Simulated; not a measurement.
Computed with DFT PBE, scalar-relativistic, plane waves, PAW. Settings: cutoff 420 eV, Γ-centred meshes spaced at most about 0.3 Å⁻¹, and about 0.25 Å⁻¹ or finer for metals (2π included), Gaussian smearing. No spin polarisation.

Each guess is relaxed in cell and atoms at zero pressure, on a coarse mesh first where it starts far from rest and then on a converged one. The steps can't lower the symmetry of the start, but it can rise. Energies are static (0 K, no zero-point motion).

Two unrelaxed guesses for Ca₂SnO₃:

A.

```cif
data_structure
_symmetry_space_group_name_H-M 'P6/mmm'
_symmetry_Int_Tables_number 191
_cell_length_a 5.8006
_cell_length_b 5.8006
_cell_length_c 3.4006
_cell_angle_alpha 90.000
_cell_angle_beta 90.000
_cell_angle_gamma 120.000
_cell_volume 99.09
loop_
_atom_site_label
_atom_site_type_symbol
_atom_site_symmetry_multiplicity
_atom_site_Wyckoff_symbol
_atom_site_fract_x
_atom_site_fract_y
_atom_site_fract_z
_atom_site_occupancy
Ca1 Ca 2 d 0.66667 0.33333 0.50000 1
Sn1 Sn 1 b 0.00000 0.00000 0.50000 1
O1 O 3 f 0.00000 0.50000 0.00000 1
```

B.

```cif
data_structure
_symmetry_space_group_name_H-M 'P6/mmm'
_symmetry_Int_Tables_number 191
_cell_length_a 3.8656
_cell_length_b 3.8656
_cell_length_c 5.6002
_cell_angle_alpha 90.000
_cell_angle_beta 90.000
_cell_angle_gamma 120.000
_cell_volume 72.47
loop_
_atom_site_label
_atom_site_type_symbol
_atom_site_symmetry_multiplicity
_atom_site_Wyckoff_symbol
_atom_site_fract_x
_atom_site_fract_y
_atom_site_fract_z
_atom_site_occupancy
Ca1 Ca 2 c 0.33333 0.66667 0.00000 1
Sn1 Sn 1 a 0.00000 0.00000 0.00000 1
O1 O 3 f 0.50000 0.00000 0.00000 1
```

Question: Where do they end, and which end is lower?

Answer: A ends lower, by 0.63 eV/atom. A: P6/mmm at 16.5 Å³/atom → P6/mmm at 16.4 Å³/atom; B: P6/mmm at 12.1 Å³/atom → P6/mmm at 27.3 Å³/atom. Counting O atoms around Ca and Sn (those within 1.25 times the shortest such distance or 1.15 times the sum of covalent radii, 1.27 where that leaves under three; the shortest distance is added where it exceeds 1.18 times the sum of covalent radii), the end of A has Ca 6, Sn 12 from 3.4 Å and the end of B has Ca 3, Sn 6 from 3.6 Å. End of A. Conventional cell: a = 6.058 Å, c = 3.094 Å. Around Ca lie 6 O at 2.33 Å, 2 Ca at 3.09 Å, 3 Ca at 3.50 Å and 3 Sn at 3.50 Å; Sn is surrounded by 2 Sn at 3.09 Å, 12 O at 3.40 Å and 6 Ca at 3.50 Å; around O lie 4 Ca at 2.33 Å, 6 O at 3.03–3.09 Å and 4 Sn at 3.40 Å. End of B. Conventional cell: a = 7.234 Å, c = 3.620 Å. Ca is surrounded by 3 O at 2.09 Å, 2 Ca at 3.62 Å, 3 Ca at 4.18 Å, 3 Sn at 4.18 Å and 6 O at 4.18 Å; Sn is surrounded by 6 O at 3.62 Å, 2 Sn at 3.62 Å and 6 Ca at 4.18 Å; around O lie 2 Ca at 2.09 Å, 2 Sn at 3.62 Å and 6 O at 3.62 Å.

Ends held by symmetry can be saddle points. Neither end is the lowest form computed: that has space group Cmmm (No. 65) and lies 0.40 eV/atom below the better end. Some structure types and database cells were kept out of the candidates from the start, so a known form may be missing.
